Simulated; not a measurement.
## GaSb: pressure against volume per atom

Density functional stress and forces at fixed atoms, pressure and stress positive in compression, spin-unpolarised plane waves. The results are calculated, by an electronic-structure code.

Cell of the first row (space group P6_3mc, No. 186):
```
cell vectors (Å)
   4.1507     0.0000     0.0000
  -2.0753     3.5946     0.0000
   0.0000     0.0000     6.8352
atoms (fractions of the cell vectors)
Ga  0.33333  0.66667  0.00072
Ga  0.66667  0.33333  0.50072
Sb  0.33333  0.66667  0.37428
Sb  0.66667  0.33333  0.87428
```

Settings of every row: periodic directions 3; functional r2SCAN; spin orbit yes; potentials PAW; wave cutoff 500 eV; k mesh 12x12x4; smearing width 0.02 eV.

Limits: the cell comes from a prototype or a list of computed structures and needn't be the stable phase.

```csv
row,volume per atom (Å³),pressure (GPa)
1,25.495,8.64
2,26.3,6
3,27.122,3.7
4,27.961,?
5,28.817,0
6,29.69,-1.45
7,30.581,-2.7
8,31.489,-3.77
9,32.415,-4.67
```

Question: what pressure should row 4 give?

Worked fit of pressure. Take u = (V_r/V)^(2/3) − 1 with V_r = 29.254 Å³ an atom, which is twice the finite (Eulerian) strain; such expansions in the strain, on which the Birch-Murnaghan equation of state is built, carry the rest volume and the bulk modulus. The shown rows have u = 0.09602, 0.07354, 0.05174, 0.01008, -0.00981, -0.02914, -0.0479, -0.06612. Least squares give pressure = −0.755 + 73.48 × u + 231.6 × u² + 234 × u³ GPa; a parabola predicts inner rows, each left out in turn, worse (root mean square 0.032 against 0.0081 GPa). The rows lie off it by 0.00, 0.01, 0.00, -0.01, 0.00, 0.01, 0.00, 0.00. The pressure vanishes at u = 0.0100, or V = 28.82 Å³ an atom, and there the bulk modulus with atoms relaxed is B = −V dP/dV = (2/3)(1 + u) dP/du = 52.6 GPa. The withheld row has u = 0.0306, so the fit gives −0.755 + 73.48 × (0.0306) + 231.6 × (0.0306)² + 234 × (0.0306)³ = 1.72 GPa.

The calculation gave 1.72 GPa. The fit meets it to the printed digit.

Time and hardware: 9 timed runs behind this (inputs of 4 atoms) needed 7.6 to 21 s of wall time each (median 12 s), on one NVIDIA H100 GPU, with 2 threads of AMD EPYC 7R13 (Zen 3). The hosts were shared, so the times are rough. The program was a development build.
